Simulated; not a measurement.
**Competing defect configurations in zincblende GaAs, charge +1**

Calculated with an electronic-structure code (density functional theory, PAW, plane waves); no spin–orbit coupling unless a column names it. Supercell Ga30SbAs32, charge +1, a = 11.320 Å, b = 11.320 Å, c = 11.320 Å, α = 90.00°, β = 90.00°, γ = 90.00°, the single k point (¼, ¼, ¼) without its symmetry partners. All starts hold the same atoms, so total energies compare directly. Each was relaxed with PBEsol in a fixed cell; other functionals are single points on PBEsol atoms.

Starts (places in fractions of the cell):
- start 1: Sb started on a Ga site and a Ga vacancy, 4.00 Å apart on the ideal sites at (0.500, 0.500, 0.500; 0.250, 0.250, 0.500)
- start 2: Sb started on a Ga site and a Ga vacancy, 5.66 Å apart on the ideal sites at (0.500, 0.500, 0.500; 0.000, 0.500, 0.500)
- start 3: Sb started on a Ga site and a Ga vacancy, 9.80 Å apart on the ideal sites at (0.500, 0.500, 0.500; 0.000, 0.000, 0.000)
- start 4: Sb started on a Ga site and a Ga vacancy, 6.93 Å apart on the ideal sites at (0.500, 0.500, 0.500; 0.250, 0.250, 0.000)

Q: Which start is likely to end lowest, and by about how much?

A: PBEsol: start 1, by 0.40 eV over the next; r²SCAN: start 1, by 0.30 eV over the next.

| start | PBEsol energy above the lowest (eV) | r²SCAN energy above the lowest (eV) | moment (μB; PBEsol, r²SCAN) | nearest atoms at the end (Å) |
| --- | --- | --- | --- | --- |
| start 1 | 0.00 | 0.00 | 0.0; 0.0 | As 2.64, As 2.64, As 2.67, As 2.86 |
| start 2 | 0.40 | 0.30 | 2.0; 2.0 | As 2.62, As 2.62, As 2.62, As 2.63 |
| start 3 | 0.66 | 0.53 | 2.0; 2.0 | As 2.62, As 2.63, As 2.63, As 2.63 |
| start 4 | 0.50 | 0.39 | 2.0; 2.0 | As 2.62, As 2.63, As 2.63, As 2.63 |

The functionals agree on the lowest. By r²SCAN the Boltzmann weight of the second against the lowest is about 0.03 at 1000 K, before site counts and vibrations. In start 2 the two lie half a cell apart, so each meets a partner on both sides. By r²SCAN, against the pair started farthest apart (start 3), the nearest (start 1) lies 0.53 eV lower; the far pair isn't yet free of its partner and images. The ends differ in spin, and semilocal functionals are unreliable for the order of spin states.

Nearest atoms count from the first placed atom, else from the first vacant site. Each end is a point of small forces, not tested as a minimum, and a lower structure may exist that no start reached.

Run times: 8 timed runs behind this (inputs of 63 atoms) took 13 to 48 s of wall time each (median 16 s), on one NVIDIA GB300 GPU, with 8 threads of Arm Neoverse V2. Among them: PBEsol relaxation (3 runs), 13 to 14 s each; r2SCAN single point (4 runs), 15 to 48 s each. Launch command: `dft run in.yaml --threads 8 --pin off --max-ram 118750MiB --runs-dir r --events-out ev --progress --plain --backend cuda --devices 0,`. Each time covers all that its run computed. The hosts were shared with other jobs. The program was a development build.
